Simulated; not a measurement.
Structure: Al2InAs3, ordered on the zincblende lattice (Imm2) with 6 atoms a cell, at its r2SCAN minimum. The symmetry is Imm2 (No. 44, orthorhombic); conventional cell a = 4.107 Å, b = 12.327 Å, c = 5.820 Å, 24.55 Å³ an atom. Around Al lie 4 As at 2.45–2.47 Å; around As lie 3 Al at 2.46–2.47 Å and 1 In at 2.64 Å; around In lie 4 As at 2.62–2.64 Å; around As lie 2 Al at 2.45 Å and 2 In at 2.62 Å.

```cif
data_structure
_symmetry_space_group_name_H-M 'Imm2'
_symmetry_Int_Tables_number 44
_cell_length_a 4.1070
_cell_length_b 12.3270
_cell_length_c 5.8202
_cell_angle_alpha 90.000
_cell_angle_beta 90.000
_cell_angle_gamma 90.000
_cell_volume 294.66
loop_
_atom_site_label
_atom_site_type_symbol
_atom_site_symmetry_multiplicity
_atom_site_Wyckoff_symbol
_atom_site_fract_x
_atom_site_fract_y
_atom_site_fract_z
_atom_site_occupancy
Al1 Al 4 d 0.50000 0.16884 0.49995 1
As1 As 4 d 0.00000 0.17521 0.26321 1
In1 In 2 a 0.00000 0.00000 0.00109 1
As2 As 2 b 0.50000 0.00000 0.72260 1
```

The questions ask for values computed with a plane-wave code on this geometry. All values are calculated for a non-magnetic cell, which may be hypothetical.

Given (8×8×8 mesh): PBE gives a direct gap of 1.08 eV at Γ.

(1) What does PBE+SOC give for the gap (8×8×8 mesh)?

(2) What does r2SCAN give for the gap (8×8×8 mesh)?

(3) Estimate the gap with HSE06 on 4×4×4.

(4) Roughly how does the cost of the PBE+SOC run (8×8×8) compare with r2SCAN's (8×8×8)?

(5) What do these levels agree on?

Answers

(1) PBE+SOC gives a direct gap of 1.00 eV at Γ. The gap differs by -0.08 eV from PBE's.

(2) With r2SCAN the gap is 1.62 eV and direct, at Γ. The gap differs by +0.54 eV from PBE's.

(3) HSE06 gives a direct gap of 1.90 eV at Γ. The gap differs by +0.82 eV from PBE's.

(4) About 2.7 times as much (6 core-minutes against 2.3 core-minutes, on 4 threads of Arm Neoverse V2, with other jobs on the host).

(5) r2SCAN covers 66 % of the step from PBE to HSE06, while HSE06 needs about 4 times r2SCAN's rough cost (on a coarser mesh). Spin-orbit coupling moves the least or the direct gap by up to 0.07 eV, so it is at the margin where a tenth of an eV counts. All these functionals give a gap of the same kind, direct.

Only the levels marked +SOC include spin-orbit coupling.
